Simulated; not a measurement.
Theory: DFT PBE, scalar-relativistic, plane waves, PAW. All cells share a 420 eV cutoff and Γ-centred k meshes spaced at most about 0.3 Å⁻¹ (about 0.25 or finer for metals, 2π included). No spin polarisation.

All energies are static (0 K, no zero-point motion).

Two forms of Cd2SnO3 were relaxed alike.

A.

```cif
data_structure
_symmetry_space_group_name_H-M 'Cmmm'
_symmetry_Int_Tables_number 65
_cell_length_a 5.7152
_cell_length_b 10.8434
_cell_length_c 3.3811
_cell_angle_alpha 90.000
_cell_angle_beta 90.000
_cell_angle_gamma 90.000
_cell_volume 209.53
loop_
_atom_site_label
_atom_site_type_symbol
_atom_site_symmetry_multiplicity
_atom_site_Wyckoff_symbol
_atom_site_fract_x
_atom_site_fract_y
_atom_site_fract_z
_atom_site_occupancy
Cd1 Cd 4 f 0.25000 0.25000 0.50000 1
Sn1 Sn 2 b 0.50000 0.00000 0.00000 1
O1 O 4 i 0.50000 0.20636 0.00000 1
O2 O 2 d 0.00000 0.00000 0.50000 1
```

B.

```cif
data_structure
_symmetry_space_group_name_H-M 'Cmmm'
_symmetry_Int_Tables_number 65
_cell_length_a 4.8942
_cell_length_b 10.7810
_cell_length_c 3.6505
_cell_angle_alpha 90.000
_cell_angle_beta 90.000
_cell_angle_gamma 90.000
_cell_volume 192.62
loop_
_atom_site_label
_atom_site_type_symbol
_atom_site_symmetry_multiplicity
_atom_site_Wyckoff_symbol
_atom_site_fract_x
_atom_site_fract_y
_atom_site_fract_z
_atom_site_occupancy
Cd1 Cd 4 j 0.00000 0.35132 0.50000 1
Sn1 Sn 2 a 0.00000 0.00000 0.00000 1
O1 O 4 j 0.50000 0.35274 0.50000 1
O2 O 2 b 0.50000 0.00000 0.00000 1
```

Question: Which would you expect to be lower, and how large is the difference?

Answer: B is lower, by 0.49 eV/atom. A has space group Cmmm (No. 65), 17.5 Å³/atom and no gap on its mesh; B has space group Cmmm (No. 65), 16.1 Å³/atom and no gap. Counting O atoms around Cd and Sn (those within 1.25 times the shortest such distance or 1.15 times the sum of covalent radii; a plus sign parts nearer from farther groups; the shortest distance is added where it is long for a bond), A has Cd 4, Sn 2 and B has Cd 1+4, Sn 6 from 2.4 Å. The denser one is the lower, and pressure would at first widen the difference. Both come from invented guesses. The lowest form computed isn't among them: it has space group P4mm (No. 99), 15.1 Å³/atom and lies 145 meV/atom below the best shown.

The zero gap of Cmmm at 16.1 Å³/atom may come from the functional, which often closes small gaps. Cells relaxed within their symmetry can be saddle points. Some candidate types were left out of the draw beforehand, so a known form may be missing.
